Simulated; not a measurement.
**Sb7Mo3: properties at the relaxed cell**

One table from this session's results is given with a row withheld; the runs are named, their logs left out.

Computed with an electronic-structure code (DFT PBE, scalar-relativistic, plane waves, PAW, unless a step's input says otherwise).

## Starting point

It takes space group Im-3m (No. 229, cubic). The conventional cell has a = 9.663 Å, b = 9.663 Å, c = 9.663 Å, α = 90.00°, β = 90.00°, γ = 90.00°. Around Mo (site symmetry 4mm) lie 8 Sb at 2.81 to 2.86 Å and 1 Mo at 3.05 Å. Sb (site symmetry -4m2) has 4 Mo at 2.86 Å as nearest neighbours. Sb (site symmetry 3m) is surrounded by 3 Mo at 2.81 Å and 4 Sb at 2.98 to 3.11 Å.

Structure file:

```cif
data_structure
_symmetry_space_group_name_H-M 'P 1'
_symmetry_Int_Tables_number 1
_cell_length_a 8.3687
_cell_length_b 8.3687
_cell_length_c 8.3687
_cell_angle_alpha 109.472
_cell_angle_beta 109.472
_cell_angle_gamma 109.470
_cell_volume 451.17
loop_
_atom_site_label
_atom_site_type_symbol
_atom_site_fract_x
_atom_site_fract_y
_atom_site_fract_z
_atom_site_occupancy
Mo1 Mo 0.00000 0.34223 0.34223 1
Mo2 Mo 0.00000 0.65777 0.65777 1
Mo3 Mo 0.34223 0.00000 0.34223 1
Mo4 Mo 0.65777 0.00000 0.65777 1
Mo5 Mo 0.34223 0.34223 0.00000 1
Mo6 Mo 0.65777 0.65777 0.00000 1
Sb1 Sb 0.75000 0.25000 0.50000 1
Sb2 Sb 0.25000 0.75000 0.50000 1
Sb3 Sb 0.50000 0.25000 0.75000 1
Sb4 Sb 0.50000 0.75000 0.25000 1
Sb5 Sb 0.25000 0.50000 0.75000 1
Sb6 Sb 0.75000 0.50000 0.25000 1
Sb7 Sb 0.32169 0.32169 0.32169 1
Sb8 Sb 0.67831 0.67831 0.67831 1
Sb9 Sb 0.32169 0.00000 0.00000 1
Sb10 Sb 0.67831 0.00000 0.00000 1
Sb11 Sb 0.00000 0.00000 0.67831 1
Sb12 Sb 0.00000 0.00000 0.32169 1
Sb13 Sb 0.00000 0.32169 0.00000 1
Sb14 Sb 0.00000 0.67831 0.00000 1
```

This cell was relaxed beforehand with the same method: volume 22.56 Å³/atom, gap on the mesh none (metal).

The first run:

Input file input.yaml:

```yaml
crystal:
  lattice:
    - [-4.8316209162, 4.8316209162, 4.8316906578]
    - [4.8316209162, -4.8316209162, 4.8316906578]
    - [4.8316209162, 4.8316209162, -4.8316906578]
  atoms:
    - { symbol: Mo, position: [0.0, 0.3422258978, 0.3422258978] }
    - { symbol: Mo, position: [0.0, 0.6577741022, 0.6577741022] }
    - { symbol: Mo, position: [0.3422258978, 0.0, 0.3422258978] }
    - { symbol: Mo, position: [0.6577741022, 0.0, 0.6577741022] }
    - { symbol: Mo, position: [0.3422258825, 0.3422258825, 0.0] }
    - { symbol: Mo, position: [0.6577741175, 0.6577741175, 0.0] }
    - { symbol: Sb, position: [0.75, 0.25, 0.5] }
    - { symbol: Sb, position: [0.25, 0.75, 0.5] }
    - { symbol: Sb, position: [0.5, 0.2499992674, 0.7499992674] }
    - { symbol: Sb, position: [0.5, 0.7500007326, 0.2500007326] }
    - { symbol: Sb, position: [0.2499992674, 0.5, 0.7499992674] }
    - { symbol: Sb, position: [0.7500007326, 0.5, 0.2500007326] }
    - { symbol: Sb, position: [0.3216893616, 0.3216893616, 0.3216897692] }
    - { symbol: Sb, position: [0.6783106384, 0.6783106384, 0.6783102308] }
    - { symbol: Sb, position: [0.3216893616, 0.9999995924, 0.0] }
    - { symbol: Sb, position: [0.6783106384, 4.076e-07, 0.0] }
    - { symbol: Sb, position: [0.9999995924, 0.9999995924, 0.6783102308] }
    - { symbol: Sb, position: [4.076e-07, 4.076e-07, 0.3216897692] }
    - { symbol: Sb, position: [0.9999995924, 0.3216893616, 0.0] }
    - { symbol: Sb, position: [4.076e-07, 0.6783106384, 0.0] }
basis:
  ecutwfc: 420
kpoints:
  mp_grid: { grid: [6, 6, 6] }
hamiltonian:
  xc: pbesol
scf:
  occupations: { method: gaussian, width: 0.1 }
output:
  forces: true
  stress: true
  eigenvalues: true
relax:
  adjacent_minimum: "off"
  f_tol: 0.005
  max_steps: 50
  cell: { stress_tol: 0.05 }
```

On the command line:

```console
$ dft run input.yaml --threads 8 --pin off --max-ram 22528MiB --backend cpu --events-out ev --progress --plain --runs-dir out
```

Steps of the session up to this table: The cell under PBEsol; The cell under PBE+D3(BJ); The cell under LDA; Relaxing with r2SCAN.

One of the session's tables, all rows but one given; the rest of the session is left out.

It belongs to the step «Relaxed cells side by side». 

| functional | a (Å) | b (Å) | c (Å) | volume (Å³/atom) |
| --- | --- | --- | --- | --- |
| PBE | 8.369 | 8.369 | 8.369 | 22.56 |
| PBEsol | 8.261 | 8.261 | 8.261 | 21.70 |
| PBE+D3(BJ) | 8.259 | 8.259 | 8.259 | 21.69 |
| LDA | 8.211 | 8.211 | 8.211 | 21.31 |
| r2SCAN | ? | ? | ? | ? |

**Question.** Estimate the row for r2SCAN.

The run gave: a (Å): 8.332; b (Å): 8.332; c (Å): 8.332; volume (Å³/atom): 22.26. In the column «a (Å)» it lies between PBEsol (8.261) and PBE (8.369).

To keep in mind: Warnings in the runs' records: near symmetry operations not taken.

Wall times with 20 atoms in the input, where recorded: PBEsol cell relaxation, 2.8 min; PBE cell relaxation, 3.1 min; LDA cell relaxation, 3.1 min; PBE+D3(BJ) cell relaxation, 3.2 min; r2SCAN cell relaxation, 5.2 min. They ran on 8 threads of Arm Neoverse V1. The times give a sense of scale, and aren't a controlled comparison. The hosts were shared, so the times are rough. The program was a development build.
